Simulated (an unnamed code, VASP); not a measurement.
## Two plane-wave programs on GeSe

```
Ge Se
1.0
     0.00000    2.81089    2.81089
     2.81089    0.00000    2.81089
     2.81089    2.81089    0.00000
Ge Se
1 1
Direct
  0.00000 0.00000 0.00000
  0.50000 0.50000 0.50000
```

The cell was built by a generator and needn't be a form met in nature.

Alike in both runs: task single point; functional HSE06; k mesh 4 × 4 × 4; occupations fermi-dirac, width 0.02 eV; no spin polarisation.

|  | VASP | unnamed code |
| --- | --- | --- |
| version | VASP 6.6.1 | unnamed code |
| potentials or method | VASP PAW PBE potentials, release 64 (Ge_d, Se) | plane waves, PAW |
| plane-wave cutoff (eV) | 520 | 420 |
| valence electrons in the cell | 20 | 30 |

|  | VASP | unnamed code | unnamed code less VASP |
| --- | --- | --- | --- |
| pressure (GPa) | 0.0 | 0.1 | +0.06 |

The functional is the same, so the differences come from potentials, cutoffs and numerics. The two sets of potentials don't hold the same shells in valence. The unnamed code warned: «stress_exchange_threshold_loose».

Caveats: the k mesh is coarse (spacing up to 0.48 Å⁻¹), so the values aren't converged, least of all with exact exchange; the PAW data sets were made with another functional, which shifts forces and pressure a little (VASP). A k mesh can miss the band edges.

Run times:

- unnamed code: 16 s of wall time on 4 threads (processor not recorded), started by `dft run input.yaml --threads 4 --pin off --max-ram 3686MiB --backend cpu --events-out ev --progress --plain --runs-dir out`.

Each run was timed once on a shared host, so it is rough. A time includes anything else that the run computed. The unnamed code was a development build. These times show the scale of the cost.
